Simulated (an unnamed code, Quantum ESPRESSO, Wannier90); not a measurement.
# Ballistic channels from Wannier functions: straight chain of alternating Cu and I, spacing 2.42 Å, part 3 of 5

Aim: a Wannier model and the conductance steps that follow from it, for this wire: straight chain of alternating Cu and I, spacing 2.42 Å.

Quantum ESPRESSO 7.5 and Wannier90 3.1.0; plane-wave DFT, PBEsol, GBRV ultrasoft pseudopotentials; cross-check by the unnamed code with PAW datasets.

So far. Step 2 (Self-consistent run): The run needed 11 iterations to bring the estimated error under 1e-07 Ry.

### 6. Wannier functions and transport

Level of this step: maximally localised Wannier functions and ballistic conductance; plane-wave DFT, PBEsol, GBRV ultrasoft pseudopotentials (Wannier90).

After disentangling and localising, transport_mode = bulk builds principal layers from hoppings within dist_cutoff and counts open channels.

Contents of wan.win:

```
num_wann = 10
num_bands = 29
num_iter = 200
num_print_cycles = 20
conv_tol = 1e-8
conv_window = 5
guiding_centres = true
dis_num_iter = 1500
dis_conv_tol = 1e-8
dis_win_min = -14.3051
dis_win_max = 5.6949
dis_froz_max = -1.8051
search_shells = 120
fermi_energy = -3.3051

transport = true
transport_mode = bulk
one_dim_axis = z
dist_cutoff = 19.27
dist_cutoff_mode = one_dim
tran_win_min = -4.0
tran_win_max = 2.0
tran_energy_step = 0.02

bands_plot = true
bands_num_points = 96
begin kpoint_path
G 0.0 0.0 0.0 Z 0.0 0.0 0.5
end kpoint_path

begin projections
Cu:s;d
I:s;p
end projections

begin unit_cell_cart
ang
  8.0000000000 0.0000000000 0.0000000000
  0.0000000000 8.0000000000 0.0000000000
  0.0000000000 0.0000000000 4.8432000000
end unit_cell_cart

begin atoms_frac
  Cu 0.0000000000 0.0000000000 0.0000000000
  I  0.0000000000 0.0000000000 0.5000000000
end atoms_frac

mp_grid = 1 1 8
begin kpoints
  0.0 0.0 0.0000000000
  0.0 0.0 0.1250000000
  0.0 0.0 0.2500000000
  0.0 0.0 0.3750000000
  0.0 0.0 0.5000000000
  0.0 0.0 0.6250000000
  0.0 0.0 0.7500000000
  0.0 0.0 0.8750000000
end kpoints
```

Started as:

```bash
$ OMP_NUM_THREADS=1 wannier90.x wan > wan.run.log
```

The program printed:

```text
[banner, memory and clock lines left out]
+---------------------------------------------------+
             |                                                   |
             |                   WANNIER90                       |
             |                                                   |
             +---------------------------------------------------+
             |                                                   |
             |        Welcome to the Maximally-Localized         |
             |        Generalized Wannier Functions code         |
             |                             |
             |                                                   |
             |                                                   |
             |  Wannier90 Developer Group:                       |
             |    Giovanni Pizzi    (EPFL)                       |
             |    Valerio Vitale    (Cambridge)                  |
             |    David Vanderbilt  (Rutgers University)         |
             |    Nicola Marzari    (EPFL)                       |
             |    Ivo Souza         (Universidad del Pais Vasco) |
             |    Arash A. Mostofi  (Imperial College London)    |
             |    Jonathan R. Yates (University of Oxford)       |
             |                                                   |
             |  For the full list of Wannier90 3.x authors,      |
             |  please check the code documentation and the      |
             |  README on the GitHub page of the code            |
             |                                                   |
             |                                                   |
             |                                                   |
             |  [ref] "Wannier90 as a community code:            |
             |        new features and applications",            |
             |        165902 (2020).                             |
             |            |
             |                                                   |
             |  in any publications arising from the use of      |
             |                                                   |
             |  [ref] "Maximally Localized Generalised Wannier   |
             |         Functions for Composite Energy Bands"     |
             |         N. Marzari and D. Vanderbilt              |
             |         Phys. Rev. B 56 12847 (1997)              |
             |                                                   |
             |  [ref] "Maximally Localized Wannier Functions     |
             |         for Entangled Energy Bands"               |
             |         I. Souza, N. Marzari and D. Vanderbilt    |
             |         Phys. Rev. B 65 035109 (2001)             |
             |                                                   |
             |                                                   |
             | Copyright (c) 1996-2020                           |
             |        The Wannier90 Developer Group and          |
             |        individual contributors                    |
             |                                                   |
             |      Release: 3.1.0        5th March    2020      |
             |                                                   |
             | This program is free software; you can            |
             | redistribute it and/or modify it under the terms  |
             | of the GNU General Public License as published by |
             | the Free Software Foundation; either version 2 of |
             | the License, or (at your option) any later version|
             |                                                   |
             | This program is distributed in the hope that it   |
             | will be useful, but WITHOUT ANY WARRANTY; without |
             | even the implied warranty of MERCHANTABILITY or   |
             | FITNESS FOR A PARTICULAR PURPOSE. See the GNU     |
             | General Public License for more details.          |
             |                                                   |
             | You should have received a copy of the GNU General|
             | Public License along with this program; if not,   |
             | write to the Free Software Foundation, Inc.,      |
             | 675 Mass Ave, Cambridge, MA 02139, USA.           |
             |                                                   |
             +---------------------------------------------------+
[date or host left out]
             +---------------------------------------------------+

 ******************************************************************************
 * -> Using CODATA 2006 constant values                                       *
 *    (                      *
 * -> Using Bohr value from CODATA                                            *
 ******************************************************************************

 Running in serial (with parallel executable)

                                    ------
                                    SYSTEM
                                    ------

                              Lattice Vectors (Ang)
                    a_1     8.000000   0.000000   0.000000
                    a_2     0.000000   8.000000   0.000000
                    a_3     0.000000   0.000000   4.843200

                   Unit Cell Volume:     309.96480  (Ang^3)

                        Reciprocal-Space Vectors (Ang^-1)
                    b_1     0.785398   0.000000   0.000000
                    b_2     0.000000   0.785398   0.000000
                    b_3     0.000000   0.000000   1.297321

 *----------------------------------------------------------------------------*
 |   Site       Fractional Coordinate          Cartesian Coordinate (Ang)     |
 +----------------------------------------------------------------------------+
 | Cu   1   0.00000   0.00000   0.00000   |    0.00000   0.00000   0.00000    |
 | I    1   0.00000   0.00000   0.50000   |    0.00000   0.00000   2.42160    |
 *----------------------------------------------------------------------------*
                                ------------
                                K-POINT GRID
                                ------------

             Grid size =  1 x  1 x  8      Total points =    8

 *---------------------------------- MAIN ------------------------------------*
 |  Number of Wannier Functions               :                10             |
 |  Number of Objective Wannier Functions     :                10             |
 |  Number of input Bloch states              :                29             |
[...]
255      15.03473504      15.03473487       1.116E-08      0.14    <-- DIS
     256      15.03473503      15.03473487       1.086E-08      0.14    <-- DIS
     257      15.03473502      15.03473487       1.056E-08      0.14    <-- DIS
     258      15.03473502      15.03473486       1.028E-08      0.14    <-- DIS
     259      15.03473501      15.03473486       9.997E-09      0.14    <-- DIS
     260      15.03473501      15.03473486       9.725E-09      0.14    <-- DIS
     261      15.03473500      15.03473486       9.461E-09      0.15    <-- DIS

             <<<      Delta < 1.000E-08  over  3 iterations     >>>
             <<< Disentanglement convergence criteria satisfied >>>

        Final Omega_I    15.03473486 (Ang^2)

 +----------------------------------------------------------------------------+

 Writing checkpoint file wan.chk... done

 *------------------------------- WANNIERISE ---------------------------------*
 +--------------------------------------------------------------------+<-- CONV
 | Iter  Delta Spread     RMS Gradient      Spread (Ang^2)      Time  |<-- CONV
 +--------------------------------------------------------------------+<-- CONV

 Initial State
  WF centre and spread    1  (  0.000000,  0.000000,  0.000000 )     3.09453347
  WF centre and spread    2  ( -0.000000, -0.000000,  0.000000 )     0.53988218
  WF centre and spread    3  ( -0.000000,  0.000000, -0.000000 )     0.46781217
  WF centre and spread    4  (  0.000000,  0.000000, -0.000000 )     0.46781217
  WF centre and spread    5  ( -0.000000,  0.000000, -0.000000 )     0.39043347
  WF centre and spread    6  (  0.000000, -0.000000, -0.000000 )     0.39428074
  WF centre and spread    7  (  0.000000,  0.000000,  2.421600 )     4.55413436
  WF centre and spread    8  ( -0.000000, -0.000000,  2.421600 )     2.80816875
  WF centre and spread    9  ( -0.000000, -0.000000,  2.421600 )     1.83392675
  WF centre and spread   10  (  0.000000,  0.000000,  2.421600 )     1.83392675
  Sum of centres and spreads (  0.000000,  0.000000,  9.686400 )    16.38491082

      0     0.164E+02     0.0000000000       16.3849108205       0.15  <-- CONV
        O_D=      0.0000000 O_OD=      1.3501760 O_TOT=     16.3849108 <-- SPRD
 Cycle:      1
  WF centre and spread    1  (  0.000000,  0.000000,  0.000000 )     3.11742359
  WF centre and spread    2  ( -0.000000, -0.000000,  0.000000 )     0.53683251
  WF centre and spread    3  ( -0.000000,  0.000000, -0.000000 )     0.46875756
  WF centre and spread    4  (  0.000000,  0.000000, -0.000000 )     0.46875756
  WF centre and spread    5  ( -0.000000,  0.000000, -0.000000 )     0.39043347
  WF centre and spread    6  (  0.000000, -0.000000, -0.000000 )     0.39428074
[...]
Sum of centres and spreads (  0.000000,  0.000000,  9.686400 )    16.24601160

      1    -0.139E+00     1.6126861969       16.2460116042       0.15  <-- CONV
        O_D=      0.0000000 O_OD=      1.2112767 O_TOT=     16.2460116 <-- SPRD
 Delta: O_D=  0.1752924E-11 O_OD= -0.1388992E+00 O_TOT= -0.1388992E+00 <-- DLTA
 Cycle:     20
[...]
Sum of centres and spreads (  0.000000,  0.000000,  9.686400 )    16.05169232

     20    -0.105E-06     0.0020058988       16.0516923195       0.16  <-- CONV
        O_D=      0.0000000 O_OD=      1.0169575 O_TOT=     16.0516923 <-- SPRD
 Delta: O_D= -0.5026656E-13 O_OD= -0.1048829E-06 O_TOT= -0.1048829E-06 <-- DLTA

             <<<     Delta < 1.000E-08  over  5 iterations     >>>
             <<< Wannierisation convergence criteria satisfied >>>

 Final State
[...]
WF centre and spread    3  (  0.000000,  0.000000, -0.000000 )     0.47819756
  WF centre and spread    4  (  0.000000,  0.000000, -0.000000 )     0.47819756
  WF centre and spread    5  ( -0.000000,  0.000000, -0.000000 )     0.39043347
  WF centre and spread    6  (  0.000000, -0.000000, -0.000000 )     0.39428074
  WF centre and spread    7  (  0.000000,  0.000000,  2.421600 )     4.45940813
  WF centre and spread    8  ( -0.000000, -0.000000,  2.421600 )     2.36918806
  WF centre and spread    9  ( -0.000000, -0.000000,  2.421600 )     1.81656176
  WF centre and spread   10  (  0.000000, -0.000000,  2.421600 )     1.81656176
  Sum of centres and spreads (  0.000000,  0.000000,  9.686400 )    16.05169216

         Spreads (Ang^2)       Omega I      =    15.034734861
        ================       Omega D      =     0.000000000
                               Omega OD     =     1.016957303
    Final Spread (Ang^2)       Omega Total  =    16.051692164

 Writing checkpoint file wan.chk... done

 *---------------------------------------------------------------------------*
 |                               PLOTTING                                    |
 *---------------------------------------------------------------------------*

 Translated centres
    translation centre in fractional coordinate:  0.000000  0.000000  0.250000
  WF centre     1  (  0.000000,  0.000000,  0.000000 )
  WF centre     2  ( -0.000000, -0.000000,  0.000000 )
  WF centre     3  (  0.000000,  0.000000, -0.000000 )
  WF centre     4  (  0.000000,  0.000000, -0.000000 )
  WF centre     5  ( -0.000000,  0.000000, -0.000000 )
  WF centre     6  (  0.000000, -0.000000, -0.000000 )
  WF centre     7  (  0.000000,  0.000000,  2.421600 )
  WF centre     8  ( -0.000000, -0.000000,  2.421600 )
  WF centre     9  ( -0.000000, -0.000000,  2.421600 )
  WF centre    10  (  0.000000, -0.000000,  2.421600 )

 Calculating interpolated band-structure

 *---------------------------------------------------------------------------*
 |                              TRANSPORT                                    |
 *---------------------------------------------------------------------------*

 Calculation of Quantum Conductance and DoS: bulk mode

 Maximum imaginary part of the real-space Hamiltonian:     0.000000

     Maximum real part of the real-space Hamiltonian at each lattice point
            Lattice point R           Max |H_ij(R)|
                  -5                     0.000000
                  -4                     0.014470
                  -3                     0.027539
                  -2                     0.135129
                  -1                     2.116605
                   0                     5.978628
                   1                     2.116605
                   2                     0.135129
                   3                     0.027539
                   4                     0.014470
                   5                     0.000000

 Number of unit cells inside the principal layer:     4
 Number of Wannier Functions inside the principal layer:    40

 Calculating quantum conductance and density of states... done

 All done: wannier90 exiting
[key lines of the parts left out:]
|  Fermi energy (eV)                         :            -3.305             |
```

The job ended (1 MPI rank of Arm Neoverse V1, shared host).

Numbers from this step:

| Quantity | Value |
| --- | --- |
| lead channels at the Fermi level, one spin | 0 |
| total spread | 16.05 Å² |
| gauge-invariant spread | 15.03 Å² |
| largest misfit to plane-wave levels between mesh points, inside the frozen window | 0.01060 eV |

Per spin. Table of quantum conductance of the perfect wire, open channels by energy, zero at the Fermi level:

energy (eV), quantum conductance of the perfect wire, open channels and a bar:
```
  -4.0000       1.00 ##########
  -3.7600       1.00 ##########
  -3.5000       1.00 ##########
  -3.2600       0.00 
  -3.0000       0.00 
  -2.7600       0.00 
  -2.5000       2.00 ####################
  -2.2600       2.00 ####################
  -2.0000       0.00 
  -1.7600       0.00 
  -1.5000       3.00 ##############################
  -1.2600       3.00 ##############################
  -1.0200       2.00 ####################
  -0.7600       2.00 ####################
  -0.5000       2.00 ####################
  -0.2600       0.00 
   0.0000       0.00 
   0.2400       0.00 
   0.5000       0.00 
   0.7400       0.00 
   1.0000       0.00 
   1.2400       1.00 ##########
   1.5000       1.00 ##########
   1.7400       1.00 ##########
   2.0000       1.00 ##########
```

Wannier functions:

```csv
no.,x (Å),y (Å),z (Å),spread (Å²)
1,0,0,0,3.283
2,0,0,0,0.5663
3,0,0,0,0.4782
4,0,0,0,0.4782
5,0,0,0,0.3904
6,0,0,0,0.3943
7,0,0,2.422,4.459
8,0,0,2.422,2.369
9,0,0,2.422,1.817
10,0,0,2.422,1.817
```

The electronic bands at the labelled points (eV, zero at the Fermi level; v1 is the highest filled band, c1 the lowest empty one):

```csv
point,v4,v3,v2,v1,c1,c2
Γ,-1.71,-1.59,-1.33,-1.33,1.18,5.39
halfway,-1.32,-1.30,-0.97,-0.97,3.21,5.70
Z,-1.32,-1.22,-0.45,-0.45,5.94,6.09
```

The electronic bands as a text plot (rows in eV, shown from -5.4 to 5.4 only):

```
    5.2 |+                                          ++++
    4.7 |                                       ++++
    4.3 |                                   ++++
    3.8 |                               ++++
    3.4 |                           ++++
    2.9 |                        +++
    2.5 |                   +++++
    2.0 |              +++++
    1.6 |        ++++++
    1.1 |++++++++
    0.7 |
    0.2 |
   -0.2 |
   -0.7 |                               *************************
   -1.1 |********************************************************
   -1.6 |**********************
   -2.0 |**************
   -2.5 |              ********************************
   -2.9 |                                              **********
   -3.4 |***********
   -3.8 |           ********
   -4.3 |                   ********
   -4.7 |                           *********
   -5.2 |                                    ********************
         Γ                                                      Z
```

Bands and channels are those of the Wannier model: bands that were not projected, and all outside the frozen window, are missing or only approximate.

### 7. Neighbour list from wannier90 -pp, with dis_froz_max − E_F = 0.0

How much does a setting matter? One run is repeated with a change.

wan_w.win, as its differences from the input of step 6:

```diff
@@ -11,3 +11,3 @@
 dis_win_max = 5.6949
-dis_froz_max = -1.8051
+dis_froz_max = -3.3051
 search_shells = 120
```

Started as:

```bash
$ OMP_NUM_THREADS=1 wannier90.x -pp wan_w > wan_w.pp.log
```

### 8. Overlaps and projections

The same post-processing, on the changed run.

Contents of wan_w.p2w.in:

```
&inputpp
  prefix = 'nscf'
  outdir = './out'
  seedname = 'wan_w'
  write_mmn = .true.
  write_amn = .true.
  write_unk = .false.
/
```

Started as:

```bash
$ OMP_NUM_THREADS=1 mpirun -n 2 pw2wannier90.x -in wan_w.p2w.in > wan_w.p2w.out
```

(Continued in part 4 of 5.)

[Logs are printed without paths, hosts, clocks, repeated set-up lines and the standing remarks that a program may print on its own settings, such as how far it seeks lower states.]

[Hosts, paths, dates, database ids (printed as entryN), source tags and the programs' standing remarks are cut or masked in the printed files.]

[Maps of the electrostatic potential energy from the unnamed code leave out the sawtooth potential of an applied field or a dipole correction, so their vacuum need not be flat; planar profiles and work functions include it.]
